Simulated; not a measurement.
**LaTiO3 (perovskite): a single-point run**

The task is a single-point run on LaTiO3 (perovskite). The structure is shown as the input types it.

Program: an electronic-structure code. Level of theory: DFT r2SCAN, scalar-relativistic, plane waves, PAW. These are calculated values, not measurements.

2 further runs of the same task are left out: 1 that didn't finish, 1 set aside as unsound or not needed.

### 1 The system as given

The structure is cubic, space group Pm-3m (No. 221). Conventional cell: a = 3.933 Å, b = 3.933 Å, c = 3.933 Å, α = 90.00°, β = 90.00°, γ = 90.00°. La (site symmetry m-3m) is surrounded by 12 O at 2.78 Å. Around Ti (site symmetry m-3m) lie 6 O at 1.97 Å. O (site symmetry 4/mmm) has 2 Ti at 1.97 Å and 4 La at 2.78 Å as nearest neighbours.

Coordinates:

```
La Ti O
1.0
     3.93258    0.00000    0.00000
     0.00000    3.93258    0.00000
     0.00000    0.00000    3.93258
La Ti O
1 1 3
Direct
  0.00000 0.00000 0.00000
  0.50000 0.50000 0.50000
  0.00000 0.50000 0.50000
  0.50000 0.50000 0.00000
  0.50000 0.00000 0.50000
```

### 2 Input and run

File input.yaml:

```yaml
crystal:
  lattice:
    - [3.9325811314, 0.0, 0.0]
    - [0.0, 3.9325811314, 0.0]
    - [0.0, 0.0, 3.9325811314]
  atoms:
    - { symbol: La, position: [0.0, 0.0, 0.0] }
    - { symbol: Ti, position: [0.5, 0.5, 0.5], spin: 1.0 }
    - { symbol: O, position: [0.0, 0.5, 0.5] }
    - { symbol: O, position: [0.5, 0.5, 0.0] }
    - { symbol: O, position: [0.5, 0.0, 0.5] }
basis:
  ecutwfc: "50 eV"
  ecutrho_ratio: 4
kpoints:
  mp_grid: { grid: [8, 8, 8] }
hamiltonian:
  xc: r2scan
scf:
  occupations: { method: gaussian, width: 0.05 }
  max_iter: 100
output:
  forces: true
  stress: true
magnetization:
  spin_polarized: true
```

Run with:

```sh
$ dft run input.yaml --threads 4 --pin off --max-ram 8192MiB --backend cpu --events-out ev --progress --plain --runs-dir out
```

Q: Will this input give a usable result? If not, why, and what should change?

This run ends as converged, with warnings (cutoff below recommended, seeded moment not kept, stability check not made). It gives a pressure of -1185 GPa, which is large.

The suspect setting: basis.ecutwfc is 50 eV. With so few plane waves the basis is incomplete by a wide margin. The potentials' recommended cutoff is 500 eV.

The test: set basis.ecutwfc to 500.

Run times: of two timed runs behind this (inputs of 5 atoms), the shorter took 1.5 s of wall time and the longer 13 s, on 4 threads of Arm Neoverse V1. Among them: r2SCAN single point, 13 s. The hosts were shared, so the times are rough. The program was a development build.
